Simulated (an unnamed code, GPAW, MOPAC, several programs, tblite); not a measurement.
## TiSeTe (Janus 1T monolayer) from semi-empirical methods to plane-wave DFT

TiSeTe as a Janus 1T monolayer, relaxed with r2SCAN in the unnamed code, was computed with several methods. In-plane lattice: a = 3.683 Å, b = 3.683 Å, γ = 120.0°; thickness between the outer nuclei 3.19 Å. Ti has 3 Se at 2.53 Å and 3 Te at 2.80 Å; Se has 3 Ti at 2.53 Å; Te has 3 Ti at 2.80 Å. Spin-unpolarised throughout. Whether this structure exists isn't addressed.

```cif
data_structure
_symmetry_space_group_name_H-M 'P 1'
_symmetry_Int_Tables_number 1
_cell_length_a 3.6832
_cell_length_b 3.6832
_cell_length_c 30.7626
_cell_angle_alpha 90.000
_cell_angle_beta 90.000
_cell_angle_gamma 120.000
_cell_volume 361.40
loop_
_atom_site_label
_atom_site_type_symbol
_atom_site_fract_x
_atom_site_fract_y
_atom_site_fract_z
_atom_site_occupancy
Ti1 Ti 0.00000 0.00000 0.29729 1
Se1 Se 0.33333 0.66667 0.34212 1
Te1 Te 0.66667 0.33333 0.23827 1
```
The sheet repeats along a and b alone.

Gaps and times are for a single point on this cell. Times are rough, from shared hosts (Arm Neoverse V2), and each method has its own mesh and cell size. PM6 (MOPAC) and PM7 (MOPAC): levels, charges or heat of formation failed a check of plausibility, so no values are given. PM6 (MOPAC), PM7 (MOPAC), GFN1-xTB (tblite), GFN2-xTB (tblite) treat a cluster of cells at its zone centre, which samples few k points: where these miss a band edge, the gap comes out too large for that reason alone. Gaps from k meshes are read at a limited set of points (mesh, symmetry points, PBE's band edges), so each method's own least gap may be somewhat smaller. xTB and the PM methods were fitted mostly to molecules, and can miss a solid's gap by electronvolts. Minimal bases can be far off for gaps. d marks a direct gap, i an indirect one (no mark: not told apart), a dash a value that wasn't computed or didn't pass its checks.

```json
{"method": "GFN1-xTB (tblite)", "kind": "tight binding", "gap (eV)": "0.06", "atoms computed": "27"}
{"method": "GFN2-xTB (tblite)", "kind": "tight binding", "gap (eV)": "0.04", "atoms computed": "27"}
{"method": "PM6 (MOPAC)", "kind": "semi-empirical", "gap (eV)": "–", "atoms computed": "27"}
{"method": "PM7 (MOPAC)", "kind": "semi-empirical", "gap (eV)": "–", "atoms computed": "27"}
{"method": "light PBE (260 eV and a coarse mesh)", "kind": "light plane-wave", "gap (eV)": "overlap 0.29", "atoms computed": "3", "processor time": "6.1 s"}
{"method": "PBE/single zeta (GPAW)", "kind": "small basis", "gap (eV)": "overlap 0.01", "atoms computed": "3"}
{"method": "PBE", "kind": "semilocal", "gap (eV)": "overlap 0.30", "atoms computed": "3", "processor time": "22 s"}
{"method": "r2SCAN", "kind": "semilocal", "gap (eV)": "overlap 0.25", "atoms computed": "3", "processor time": "55 s"}
```

With PBE and r2SCAN the bands overlap or touch, or nearly. Semilocal functionals can close a real gap, so this doesn't show a metal; small gaps of other methods may in turn close between the points read or with spin-orbit coupling, and the solid may be a semimetal.

No spin-orbit coupling is included; it can move band edges with weight on the heavy atoms by tenths of an eV.
